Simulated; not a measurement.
## VO2 at a changed volume — electrostatic potentials at the O nuclei

Cell: an entry of the Crystallography Open Database (COD), relaxed with PBE at fixed cell and then changed (volume scaled by 0.96, ions relaxed).

Space group Pnma (No. 62); a = 9.2631, b = 2.8904, c = 4.8239 Å.

```
site  Wyckoff  site symmetry       x       y       z
   V       4c            .m.  0.1368  0.2500  0.0916
  O5       4c            .m.  0.7672  0.2500  0.1224
  O9       4c            .m.  0.9771  0.2500  0.7878
```

One atom of each set is listed.

Method: Kohn–Sham DFT, PBE, plane waves and PAW, scalar-relativistic, collinear spin, 420 eV cutoff, Γ-centred 4×12×8 k-points, Fermi–Dirac smearing 0.05 eV. Start moments as typed (μB): 1 on each V, none on the rest.

The potential at a nucleus is that of all electrons and the other nuclei. A higher potential binds the core electrons more strongly, so differences between sites of one element are the initial-state part of core-level shifts.

Problem. Rank the O sites by the potential at the nucleus, lowest first, and give each against the lowest.
A. O9: 3 V at 1.88–2.08 Å
B. O5: 3 V at 1.83–1.99 Å

Solution. A (0.00 V), B (0.27 V).

Semilocal functionals can leave a metal where correlation in the d or f shell opens a gap in the real compound, and that would change the values at and beside V. All moments are parallel here, as the start or the cell imposes; many such compounds order antiparallel, where fields and spin densities carried over to other atoms largely cancel. The magnetic order is the one that the run reached from its start moments, not necessarily the measured one (the real compound may not order at all).

Time and hardware: the run behind this (12 atoms in its input) took 4.3 min of wall time on 4 threads of Arm Neoverse V1, with a peak memory of 1.7 GiB. Command: `dft run input.yaml --threads 4 --pin off --max-ram 8192MiB --backend cpu --events-out ev --progress --plain --runs-dir out`. The host was shared, and the program was a development build.
